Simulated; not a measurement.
# Is this BeAs structure a true minimum?

Method: DFT PBE, scalar-relativistic, plane waves, PAW. Settings: cutoff 420 eV, Γ-centred mesh 12×12×10 on the computed 4-atom cell, Gaussian smearing of 0.10 eV; no spin polarisation.

The cell below (4 atoms, P6_3/mmc (No. 194)) is relaxed within its symmetry. It is a trial structure, and others of BeAs can lie lower.

```xyz
4
Lattice="3.7324 0.0000 0.0000 -1.8662 3.2324 0.0000 0.0000 0.0000 4.6689" Properties=species:S:1:pos:R:3 pbc="T T T"
Be    0.0000    0.0000    0.0000
Be    0.0000    0.0000    2.3344
As    0.0000    2.1549    1.1672
As    1.8662    1.0775    3.5017
```

For the test a repeat of it with 8 atoms was strained at random by about 1.5 %, the atoms were moved at random (σ = 0.10 Å), and all was relaxed without symmetry on a coarse k mesh with 0.1 eV smearing.

For metals, differences of a few meV/atom aren't resolved.

**Question.** Is the structure stable against such a distortion?

**Answer.** It returns to P6_3/mmc (No. 194), within 1 meV/atom of the start's energy. No instability shows in this cell, though one random start can't exclude a very soft mode.

Cost: 3 runs of about 4.8 core-minutes in all, on Arm Neoverse V1 (shared hosts).